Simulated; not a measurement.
Input

```yaml
crystal:
  lattice:
    - [2.4236767716, 0.0, 0.0]
    - [-1.2118383858, 2.0989656548, 0.0]
    - [0.0, 0.0, 3.9051864993]
  atoms:
    - { symbol: Co, position: [0.3333333333, 0.6666666667, 0.25] }
    - { symbol: Co, position: [0.6666666667, 0.3333333333, 0.75] }
hamiltonian:
  xc: pbesol
  pseudopotentials:
    kind: paw
    paw:
      Co: "pseudopotentials/Co.paw"
basis:
  ecutwfc: 420
  fft_grid_basis: typed
kpoints:
  mp_grid: { grid: [24, 24, 13], shift: [0, 0, 0] }
magnetization:
  spin_polarized: false
scf:
  occupations: { method: fermi_dirac, width: 0.1 }
```

Output

```
Warning: the record states the generating functional pbe (its physics header spells it `PBE`), which answers neither for hamiltonian.xc's functional nor for the pbesol family's — results may be inconsistent (PPs are generated against a specific XC)
Engine: dft, x86_64-unknown-linux-gnu
Pseudopotentials: kind: paw
Pseudopotential: Co, paw, valence charge 17, recommended cutoff 420 eV (normal) 
Functional definition: PBEsol
  exchange = pbesol_x
  correlation = pbesol_c
Crystal: 2 atoms, lattice volume = 19.867 Å³
Basis set: ecut = 420 eV, 391 PW (Γ)
Bands: 21, of which v1, the nominal top of the filled ones, is band 17 counted from 1 (16 counted from 0)
Symmetry: 24 space group operations
Space group: P63/mmc (ITA 194), of the structure as read, at distance tolerance 2.7e-5 Å
k-points: 427 of 7488
Non-local potential: Co, projectors of the file, l = 0: 3, l = 1: 2, l = 2: 3, l = 3: 1
PAW form: soft (Blöchl's): semilocal exchange-correlation on the pseudo side does not see the compensation charge
PAW frozen core: Co, regenerated for the run's functional, and the local potential with it (the file was generated under x = pbe(κ = 0.804, μ = 0.2195149727645171), c = pbe(β = 0.06672455060314922))
PAW one-centre angular grid: Co, 590 points (default); XC on 64 Gauss nodes
Initial density: superposition of atomic densities (neutral atoms: chi_scale 0, normalization atom), corrected by the library's trained network
Initial wavefunctions: pseudopotential atomic-orbital guess
Functional: x = pbesol(κ = 0.804, μ = 0.12345679012345678), c = pbesol(β = 0.046)
SCF iter   1: F=—  HF=-10185.738357 eV  |F-HF|=—  |Δ(HF+E_count)|=         —  Δρ=2.68e-2  dr2=7.25e-2  ethr=1.77e-3  ⟨swp⟩=4.3  Hψ=32913  notcnv=0
SCF iter   2: F=—  HF=-10185.726008 eV  |F-HF|=—  |Δ(HF+E_count)|=   1.23e-2  Δρ=1.02e-2  dr2=1.12e-2  ethr=2.13e-4  ⟨swp⟩=2.1  Hψ=13866  notcnv=0
SCF iter   3: F=—  HF=-10185.723992 eV  |F-HF|=—  |Δ(HF+E_count)|=   2.02e-3  Δρ=1.04e-3  dr2=1.20e-4  ethr=3.31e-5  ⟨swp⟩=2.4  Hψ=12706  notcnv=0
SCF iter   4: F=—  HF=-10185.723967 eV  |F-HF|=—  |Δ(HF+E_count)|=   2.53e-5  Δρ=2.12e-4  dr2=2.08e-6  ethr=3.52e-7  ⟨swp⟩=2.2  Hψ=14912  notcnv=0
SCF iter   5: F=—  HF=-10185.723979 eV  |F-HF|=—  |Δ(HF+E_count)|=   1.20e-5  Δρ=1.32e-4  dr2=7.62e-7  ethr=6.12e-9  ⟨swp⟩=2.0  Hψ=15766  notcnv=0
SCF iter   6: F=-10185.723979 eV  HF=-10185.723979 eV  |F-HF|=6.53e-9  |Δ(HF+E_count)|=   3.48e-7  Δρ=1.21e-5  dr2=8.87e-9  ethr=2.94e-10  ⟨swp⟩=2.0  Hψ=23577  notcnv=0
SCF 1 converged in 6 iterations: F = -10185.723979 eV  dr2 = 8.87e-9
SCF converged after 6 iterations
Free energy (F): -10185.723979 eV
Harris-Foulkes:  -10185.723979 eV  (|F-HF|=6.53e-9)
Internal energy: -10185.556877 eV  (E = F + TS)
E sigma→0 (E₀):  -10185.640428 eV
Entropy (-TS):   -0.167102 eV (-83.551 meV/atom)
Fermi energy:    20.587949 eV
--- Per-component energies (eV) ---
  E_band       = -426.502974
  E_kinetic    = 913.775308
  E_local      = -5406.992585  (includes V_loc(G=0)·N_el)
  E_nonlocal   = 908.265640
  E_hartree    = 2271.206738
  E_xc         = -317.709998
  E_vxc        = -411.984946  (∫ρ·V_xc dr)
  E_paw        = -2963.411930  (= ΣΔE_a)
  E_vpaw       = -971.988257  (= ΣTr[D̂ρ^β])
  E_aug_tail   = 0.000165  (compensation charges beyond the density's cutoff)
  E_ewald      = -5591.067053
  E_core_change = 0.376838  (= ΣΔE_core)
  E_smearing   = -0.167102  (= −TS)
  E_closure    = -0.000000  (closes the sum)
  Σ components = -10185.723979   (vs F -10185.723979, Δ=0.00e0)
```

Cost: the run behind this (2 atoms in its input) took 13 s of wall time on one thread (processor not recorded). The program was a development build.
